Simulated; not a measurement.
The system is SiC.

```
Si C
1.0
     0.00000    2.41751    2.41751
     2.41751    0.00000    2.41751
     2.41751    2.41751    0.00000
Si C
1 1
Direct
  0.00000 0.00000 0.00000
  0.50000 0.50000 0.50000
```

The cell was built by a generator and needn't be a form met in nature.

Below is the output of the program for this cell. Logs are shortened: lines on timing, memory, paths and dates and some standing lists are left out, and cuts for length are marked.

```text
Warning: RAYON_NUM_THREADS=2 ignored (pool sized by the plan → 2); use --threads N
Engine: dft, aarch64-unknown-linux-gnu
Pseudopotentials: kind: paw
Pseudopotential: Si, paw, valence charge 4, recommended cutoff 420 eV (normal), Si.paw
Pseudopotential: C, paw, valence charge 4, recommended cutoff 420 eV (normal), C.paw
Functional definition: PBE
  parameter kappa = 0.804
  parameter beta = 0.06672455060314922
  exchange = pbe_x(kappa = kappa, mu = beta*pi^2/3)
  correlation = pbe_c(beta = beta)
Crystal: 2 atoms, lattice volume = 28.258 Å³
Basis set: ecut = 420 eV, 537 PW (Γ), exchange–correlation on 48×48×48 points (8 copies of the dense FFT grid, shifted against one another)
Bands: 8, of which v1, the nominal top of the filled ones, is band 4 counted from 1 (3 counted from 0)
Symmetry: 48 space group operations
Space group: Fm-3m (ITA 225), of the structure as read, at distance tolerance 3.0e-5 Å
k-points: 47 of 1000
Non-local potential: Si, projectors of the file, l = 0: 2, l = 1: 2, l = 2: 2
Non-local potential: C, projectors of the file, l = 0: 2, l = 1: 2, l = 2: 1
PAW form: soft (Blöchl's): semilocal exchange-correlation on the pseudo side does not see the compensation charge
PAW one-centre angular grid: Si, 110 points (default); XC on 64 Gauss nodes
PAW one-centre angular grid: C, 110 points (default); XC on 64 Gauss nodes
Initial density: superposition of atomic densities (neutral atoms: chi_scale 0, normalization atom), corrected by the library's trained network
Initial wavefunctions: pseudopotential atomic-orbital guess
Functional: x = pbe(κ = 0.804, μ = 0.2195149727645171), c = pbe(β = 0.06672455060314922)
SCF iter   1: F=—  HF=-883.419901 eV  |F-HF|=—  |Δ(HF+E_count)|=         —  Δρ=2.00e-3  dr2=9.15e-4  ethr=1.77e-3  ⟨swp⟩=6.0  Hψ=2957  notcnv=0
preconditioner: auto → none  [insulator: Δε(μ)=0.067 eV  Ē_g=10.003 eV  σ=0.030 eV  W_gap=0.61  n_scr=0 (ndim 8)  ℏωp=19.8 eV  f_vac=0.000  D(μ)=1.34/eV (n_scr^D=14)  ε∞_Penn≈4.9]
SCF iter   2: F=—  HF=-883.419390 eV  |F-HF|=—  |Δ(HF+E_count)|=   5.11e-4  Δρ=1.01e-3  dr2=2.55e-4  ethr=1.14e-5  ⟨swp⟩=1.8  Hψ=841  notcnv=0  defer=2
SCF iter   3: F=—  HF=-883.419452 eV  |F-HF|=—  |Δ(HF+E_count)|=   6.13e-5  Δρ=2.20e-4  dr2=2.23e-5  ethr=3.18e-6  ⟨swp⟩=2.3  Hψ=522  notcnv=0  defer=2
SCF iter   4: F=—  HF=-883.419449 eV  |F-HF|=—  |Δ(HF+E_count)|=   2.14e-6  Δρ=8.99e-5  dr2=3.14e-6  ethr=2.78e-7  ⟨swp⟩=1.1  Hψ=379  notcnv=0  defer=2
iter 5 did not close the SCF: its close was put off for the readings that it lacked (scf_convergence_deferred on its scf_iter line)
SCF iter   5: F=-883.419449 eV  HF=-883.419449 eV  |F-HF|=1.36e-9  |Δ(HF+E_count)|=   6.34e-7  Δρ=3.76e-6  dr2=3.38e-9  ethr=3.92e-8  ⟨swp⟩=2.1  Hψ=491  notcnv=0  defer=2
SCF iter   6: F=-883.419449 eV  HF=-883.419449 eV  |F-HF|=1.24e-9  |Δ(HF+E_count)|=  5.91e-10  Δρ=2.12e-6  dr2=1.88e-9  ethr=4.22e-11  ⟨swp⟩=4.9  Hψ=1771  notcnv=0
SCF 1 converged in 6 iterations: F = -883.419449 eV  dr2 = 1.88e-9
  greatest PAW one-centre occupation: 0.671 electrons in one spin orbital (limit 2), on the C atom at site 1 (counted from 0), in its partial waves of l = 0
SCF converged after 6 iterations
Free energy (F): -883.419449 eV
Harris-Foulkes:  -883.419449 eV  (|F-HF|=1.24e-9)
Internal energy: -883.418845 eV  (E = F + TS)
E sigma→0 (E₀):  -883.419147 eV
Entropy (-TS):   -0.000603 eV (-0.302 meV/atom)
Fermi energy:    6.467443 eV
--- Per-component energies (eV) ---
  E_band       = 11.416594
  E_kinetic    = 113.558904
  E_local      = -91.402242  (includes V_loc(G=0)·N_el)
  E_nonlocal   = 49.875546
  E_hartree    = 22.955005
  E_xc         = -98.454383
  E_vxc        = -100.040696  (∫ρ·V_xc dr)
  E_paw        = -609.550847  (= ΣΔE_a)
  E_vpaw       = -6.484713  (= ΣTr[D̂ρ^β])
  E_aug_tail   = 0.000009  (compensation charges beyond the density's cutoff)
  E_ewald      = -270.400838
  E_smearing   = -0.000603  (= −TS)
  E_closure    = 0.000000  (closes the sum)
  Σ components = -883.419449   (vs F -883.419449, Δ=0.00e0)
--- Forces (eV/Å), atoms counted from 1 ---
  atom   1  Si    -0.00000000     0.00000000     0.00000000
  atom   2  C      0.00000000    -0.00000000     0.00000000
  max |Σ_I F_I| component: 8.60e-30 eV/Å
--- Stress (GPa, compression-positive) ---
      -38.394742      -0.000000      -0.000000
       -0.000000     -38.394742      -0.000000
       -0.000000      -0.000000     -38.394742
  P = ⅓ Tr σ = -38.3947 GPa (-383.947 kbar)
--- Band table (eV; the first three rows and the last of 47) ---
  k-point 0: bands = ["-6.6816", "6.5970", "6.5970", "6.5970", "6.7350", "14.0619", "14.0619", "14.0619"]
  k-point 1: bands = ["-6.5188", "4.9701", "6.5675", "6.5675", "8.0061", "13.3496", "13.3496", "13.4545"]
  k-point 2: bands = ["-6.0351", "3.0743", "6.5083", "6.5083", "8.8725", "12.1180", "12.1180", "12.5279"]
  k-point 46: bands = ["-2.4556", "0.7331", "1.6577", "2.5719", "8.0473", "11.5336", "13.6518", "14.8808"]
```

Write the input and the command behind it.

Single point with PBE, no spin polarisation. The files as run (others can give the same):

input.yaml
```yaml
crystal:
  lattice:
    - [0.0, 2.41751191, 2.41751191]
    - [2.41751191, 0.0, 2.41751191]
    - [2.41751191, 2.41751191, 0.0]
  atoms:
    - { symbol: Si, position: [0.0, 0.0, 0.0] }
    - { symbol: C, position: [0.5, 0.5, 0.5] }
hamiltonian:
  xc: pbe
  pseudopotentials: { kind: paw }
kpoints:
  mp_grid: { grid: [10, 10, 10] }
scf:
  occupations: { method: gaussian, width: 0.03 }
output:
  forces: true
  stress: true
  eigenvalues: true
  write_density: true
  write_potential: true
  elf: true
  volumetric_format: npy
```

Potentials or basis: built-in PAW.
The run is started by
```bash
$ dft run input.yaml --threads 2 --pin off --max-ram 5632MiB --backend cpu --events-out ev --progress --plain --runs-dir out
```

Caveat: the pressure on the cell as given is tens of GPa.

The PBE single point behind this (2 atoms in its input) took 0.72 s (wall time) on 2 threads of Arm Neoverse V1, with a peak memory of 0.27 GiB. The host was shared, so the time is rough. The program was a development build.
